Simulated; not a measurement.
# Structures of LiAl2: which is lowest?

Plane-wave DFT with scalar-relativistic PAW potentials, cutoff 420 eV, Γ-centred meshes chosen by cell and gap, Gaussian smearing with energies taken to zero width. Every cell was relaxed (cell and atoms) in a run of its own, within the symmetry of its start. Functional: PBE.

Relaxed structures (starts from databases or built by putting these elements on another compound's sites):
A. P6/mmm, 3 atoms in the computed cell, a = 4.559 Å, c = 2.942 Å; sites (symmetry × multiplicity) Li 6/mmm × 1, Al -6m2 × 2; start: built
B. Fm-3m, 3 atoms in the computed cell, a = 5.974 Å; sites (symmetry × multiplicity) Li m-3m × 4, Al -43m × 8; start: built
C. P-3m1, 3 atoms in the computed cell, a = 4.509 Å, c = 2.856 Å; sites (symmetry × multiplicity) Li -3m. × 1, Al 3m. × 2; start: built

Problem. Rank them by energy. Could pressure change the order?

Solution.
| structure | group | E − E(lowest) (meV/atom) | V (Å³/atom) | gap on mesh (eV) |
| --- | --- | --- | --- | --- |
| C | P-3m1 | 0.0 | 16.76 | 0.00 |
| A | P6/mmm | 6.0 | 17.65 | 0.00 |
| B | Fm-3m | 221 | 17.77 | 0.00 |

C is lowest, 6 meV/atom under A. The lowest is also the densest of these, so pressure wouldn't bring one of the others in at first order. Other structures may lie lower than all of these, and vibrations aren't counted.

Run times: 3 timed runs behind this (PBE cell relaxation; inputs of 3 atoms) took 16 to 98 s of wall time each, on one thread of Intel Xeon Platinum 8259CL (Skylake/Cascade Lake). Launch command: `dft run input.yaml --threads 1 --pin off --max-ram 2560MiB --backend cpu --events-out ev --progress --plain --runs-dir out`. The hosts were shared with other jobs. The program was a development build.
